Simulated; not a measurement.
An input:

```yaml
crystal:
  lattice:
    - [3.2871875403, 0.0, 0.0]
    - [-1.6435937701, 2.8467879169, 0.0]
    - [0.0, 0.0, 5.3338296247]
  atoms:
    - { symbol: Sc, position: [0.3333333333, 0.6666666667, 0.25], spin: 0.454 }
    - { symbol: Sc, position: [0.6666666667, 0.3333333333, 0.75], spin: 0.454 }
hamiltonian:
  xc: r2scan
  pseudopotentials:
    kind: paw
    paw:
      Sc: "pseudopotentials/Sc.paw"
basis:
  ecutwfc: 500
  fft_grid_basis: typed
kpoints:
  mp_grid: { grid: [18, 18, 10], shift: [0, 0, 0] }
magnetization:
  spin_polarized: true
scf:
  occupations: { method: fermi_dirac, width: 0.05 }
```

Output

```
Engine: dft, aarch64-unknown-linux-gnu
Pseudopotentials: kind: paw
Pseudopotential: Sc, paw, valence charge 11, recommended cutoff 500 eV (meta_gga) 
Functional definition: r2SCAN
  parameter k0 = 0.174
  parameter k1 = 0.065
  parameter a1 = 4.9479
  exchange = r2scan_x(k0 = k0, k1 = k1, a1 = a1)
  correlation = r2scan_c
Crystal: 2 atoms, lattice volume = 49.914 Å³
Basis set: ecut = 500 eV, 1237 PW (Γ), exchange–correlation on 96×96×160 points (64 copies of the dense FFT grid, shifted against one another)
Bands: 16, of which v1, the nominal top of the filled ones, is band 11 counted from 1 (10 counted from 0)
Symmetry: 24 space group operations
Space group: P63/mmc (ITA 194), of the structure as read, at distance tolerance 3.7e-5 Å
Magnetic group: BNS 194.263 (UNI 1493), of the structure as read, at distance tolerance 3.7e-5 Å
k-points: 222 of 3240
Non-local potential: Sc, projectors of the file, l = 0: 3, l = 1: 2, l = 2: 3, l = 3: 1
PAW form: soft (Blöchl's): semilocal exchange-correlation on the pseudo side does not see the compensation charge
PAW frozen core: Sc, regenerated for the run's functional (the file was generated under x = pbe(κ = 0.804, μ = 0.2195149727645171), c = pbe(β = 0.06672455060314922))
PAW one-centre angular grid: Sc, 590 points (default); XC on 160 Gauss nodes
Initial density: superposition of atomic densities (chi_scale 0.1, normalization cell)
Starting moments: Σ|m| = 0.908 μB on 2 of 2 sites
Initial wavefunctions: pseudopotential atomic-orbital guess
Functional: x = r2scan, c = r2scan; τ floored in thin density (d = 2e-4 eV/Å³)
iter 1 solved again at ethr=2.61e-3 eV; its pass at ethr=3.10e-3 eV (dr2=5.74e-1 eV) is discarded
SCF iter   1: F=—  HF=-4281.230093 eV  |F-HF|=—  |Δ(HF+E_count)|=         —  Δρ=2.44e-2 (↑2.44e-2 ↓7.76e-3)  dr2=6.24e-1  dr2_τ=3.10e-3  dr2_m=4.14e-2  M=0.759 μB ∫|m|=0.759 μB  β_m=1.00  ethr=2.61e-3  ⟨swp⟩=1.9  Hψ=40540  notcnv=0
Mixer restart at iter 1: flushing history
spin=Collinear: Kerker preconditioning applied to the charge; magnetization (m = ρ↑ − ρ↓) channel mixes plain (no charge-response kernel on spin).
SCF iter   2: F=—  HF=-4281.260856 eV  |F-HF|=—  |Δ(HF+E_count)|=   3.08e-2  Δρ=1.10e-2 (↑1.10e-2 ↓1.09e-2)  dr2=3.02e-1  dr2_τ=5.76e-4  dr2_m=5.95e-3  M=0.982 μB ∫|m|=0.982 μB  β_m=0.30  ethr=2.61e-3  ⟨swp⟩=2.0  Hψ=10620  notcnv=0  κ⁻¹=1.0e0(r=1)
SCF iter   3: F=—  HF=-4281.173908 eV  |F-HF|=—  |Δ(HF+E_count)|=   8.69e-2  Δρ=1.13e-2 (↑7.41e-3 ↓1.13e-2)  dr2=6.58e-2  dr2_τ=4.60e-4  dr2_m=3.13e-2  M=1.150 μB ∫|m|=1.153 μB  β_m=1.00  ethr=1.37e-3  ⟨swp⟩=2.3  Hψ=12214  notcnv=0  defer=3  κ⁻¹=4.4e-2(r=2)
SCF iter   4: F=—  HF=-4281.216095 eV  |F-HF|=—  |Δ(HF+E_count)|=         —  Δρ=3.07e-3 (↑3.07e-3 ↓2.37e-3)  dr2=6.27e-3  dr2_τ=1.45e-4  dr2_m=1.35e-3  M=1.227 μB ∫|m|=1.237 μB  β_m=1.00  ethr=2.99e-4  ⟨swp⟩=2.7  Hψ=14170  notcnv=0  defer=7
Mixer restart at iter 4: flushing history
SCF iter   5: F=—  HF=-4281.222331 eV  |F-HF|=—  |Δ(HF+E_count)|=   6.24e-3  Δρ=1.96e-3 (↑1.96e-3 ↓1.74e-3)  dr2=3.90e-3  dr2_τ=7.85e-5  dr2_m=4.00e-4  M=1.295 μB ∫|m|=1.306 μB  β_m=1.00  ethr=2.85e-5  ⟨swp⟩=2.0  Hψ=10851  notcnv=0  defer=8  κ⁻¹=1.0e0(r=1)
SCF iter   6: F=—  HF=-4281.226994 eV  |F-HF|=—  |Δ(HF+E_count)|=   4.66e-3  Δρ=7.86e-4 (↑7.34e-4 ↓7.86e-4)  dr2=9.86e-4  dr2_τ=1.24e-5  dr2_m=7.09e-5  M=1.387 μB ∫|m|=1.406 μB  β_m=1.00  ethr=1.77e-5  ⟨swp⟩=2.7  Hψ=13464  notcnv=0  defer=8  κ⁻¹=2.3e-2(r=2)
SCF iter   7: F=—  HF=-4281.227574 eV  |F-HF|=—  |Δ(HF+E_count)|=   5.80e-4  Δρ=3.93e-4 (↑3.93e-4 ↓2.37e-4)  dr2=2.04e-4  dr2_τ=1.24e-6  dr2_m=1.28e-5  M=1.368 μB ∫|m|=1.391 μB  β_m=1.00  ethr=4.48e-6  ⟨swp⟩=2.0  Hψ=8674  notcnv=0  defer=8  κ⁻¹=1.5e-2(r=3)
SCF iter   8: F=—  HF=-4281.227709 eV  |F-HF|=—  |Δ(HF+E_count)|=   1.35e-4  Δρ=1.44e-4 (↑1.44e-4 ↓1.27e-4)  dr2=1.62e-5  dr2_τ=2.46e-7  dr2_m=2.30e-6  M=1.352 μB ∫|m|=1.375 μB  β_m=1.00  ethr=9.30e-7  ⟨swp⟩=3.0  Hψ=11890  notcnv=0  defer=8  κ⁻¹=3.8e-3(r=4)
SCF iter   9: F=—  HF=-4281.227738 eV  |F-HF|=—  |Δ(HF+E_count)|=   2.89e-5  Δρ=6.83e-5 (↑6.17e-5 ↓6.83e-5)  dr2=2.56e-6  dr2_τ=8.83e-8  dr2_m=8.81e-7  M=1.348 μB ∫|m|=1.370 μB  β_m=1.00  ethr=7.37e-8  ⟨swp⟩=2.1  Hψ=11888  notcnv=0  defer=8  κ⁻¹=3.4e-4(r=5)
SCF iter  10: F=—  HF=-4281.227743 eV  |F-HF|=—  |Δ(HF+E_count)|=   5.12e-6  Δρ=2.59e-5 (↑2.14e-5 ↓2.59e-5)  dr2=3.25e-7  dr2_τ=1.43e-8  dr2_m=1.23e-7  M=1.352 μB ∫|m|=1.373 μB  β_m=1.00  ethr=1.16e-8  ⟨swp⟩=2.0  Hψ=12252  notcnv=0  defer=8  κ⁻¹=7.4e-5(r=6)
SCF iter  11: F=—  HF=-4281.227746 eV  |F-HF|=—  |Δ(HF+E_count)|=   2.80e-6  Δρ=8.38e-6 (↑7.39e-6 ↓8.38e-6)  dr2=3.74e-8  dr2_τ=3.53e-9  dr2_m=5.26e-9  M=1.353 μB ∫|m|=1.374 μB  β_m=1.00  ethr=1.48e-9  ⟨swp⟩=2.0  Hψ=12262  notcnv=0  defer=8  κ⁻¹=7.6e-6(r=7)
SCF iter  12: F=—  HF=-4281.227746 eV  |F-HF|=—  |Δ(HF+E_count)|=   2.65e-9  Δρ=5.20e-6 (↑4.74e-6 ↓5.20e-6)  dr2=1.47e-8  dr2_τ=1.34e-9  dr2_m=1.62e-9  M=1.353 μB ∫|m|=1.374 μB  β_m=1.00  ethr=1.70e-10  ⟨swp⟩=2.9  Hψ=11814  notcnv=0  defer=8  κ⁻¹=1.2e-6(r=8)
SCF iter  13: F=—  HF=-4281.227746 eV  |F-HF|=—  |Δ(HF+E_count)|=   2.54e-8  Δρ=1.63e-6 (↑1.63e-6 ↓1.34e-6)  dr2=2.25e-9  dr2_τ=3.81e-11  dr2_m=4.45e-10  M=1.353 μB ∫|m|=1.374 μB  β_m=1.00  ethr=6.66e-11  ⟨swp⟩=1.0  Hψ=21188  notcnv=0  κ⁻¹=2.2e-7(r=8)
SCF iter  14: F=—  HF=-4281.227746 eV  |F-HF|=—  |Δ(HF+E_count)|=   1.58e-9  Δρ=1.45e-6 (↑1.45e-6 ↓1.00e-6)  dr2=1.11e-9  dr2_τ=2.44e-11  dr2_m=4.89e-10  M=1.353 μB ∫|m|=1.374 μB  β_m=1.00  ethr=1.02e-11  ⟨swp⟩=2.2  Hψ=13867  notcnv=0  κ⁻¹=1.1e-7(r=8)
SCF iter  15: F=-4281.227746 eV  HF=-4281.227746 eV  |F-HF|=4.39e-10  |Δ(HF+E_count)|=   5.28e-9  Δρ=4.52e-7 (↑4.52e-7 ↓4.44e-7)  dr2=1.87e-10  dr2_τ=3.92e-12  dr2_m=5.41e-11  M=1.353 μB ∫|m|=1.374 μB  ethr=5.04e-12  ⟨swp⟩=2.0  Hψ=13811  notcnv=0
SCF 1 converged in 15 iterations: F = -4281.227746 eV  dr2 = 1.87e-10
this state was not tested for a lower state beside it, because the mixer in use, unlike msr1, does not test its closes by its own steps (another_mixer; see scf.mixing.algorithm and scf.lower_state_search)
SCF converged after 15 iterations
Magnetization: 1.3532 μB (11.6766 up, 10.3234 down)
Absolute magnetization: 1.3738 μB (∫|ρ↑−ρ↓|, with the PAW one-centre terms)
Spin contamination: 0.0253 ħ² per cell (⟨S²⟩ above its minimum at these occupations)
Per-site moments (μB) at R_I (Å): [(0.4489939006359515, 1.3502242172594636), (0.44899390063595157, 1.3502242172594636)]
Free energy (F): -4281.227746 eV
Harris-Foulkes:  -4281.227746 eV  (|F-HF|=4.39e-10)
Internal energy: -4281.213826 eV  (E = F + TS)
E sigma→0 (E₀):  -4281.220786 eV
Entropy (-TS):   -0.013919 eV (-6.960 meV/atom)
Fermi energy:    9.299055 eV
--- Per-component energies (eV) ---
  E_band       = -363.605827
  E_kinetic    = 520.095008
  E_local      = -1688.556952  (includes V_loc(G=0)·N_el)
  E_nonlocal   = 163.587957
  E_hartree    = 573.944699
  E_xc         = -199.998993
  E_vxc        = -282.629767  (∫ρ·V_xc dr)
  E_paw        = -1927.835825  (= ΣΔE_a)
  E_vpaw       = -242.630791  (= ΣTr[D̂ρ^β])
  E_aug_tail   = 0.000010  (compensation charges beyond the density's cutoff)
  E_vtau       = 18.639685  (kinetic-family band-sum trace: ∫τ·v_τ [+ j·A + Jᵃ·Aᵃ] dr)
  E_ewald      = -1721.972747
  E_core_change = -0.476984  (= ΣΔE_core)
  E_smearing   = -0.013919  (= −TS)
  E_closure    = 0.000000  (closes the sum)
  Σ components = -4281.227746   (vs F -4281.227746, Δ=0.00e0)
```

A run of the calculation behind this (2 atoms in its input) needed 13 s of wall time on 4 threads (processor not recorded). The program was a development build.
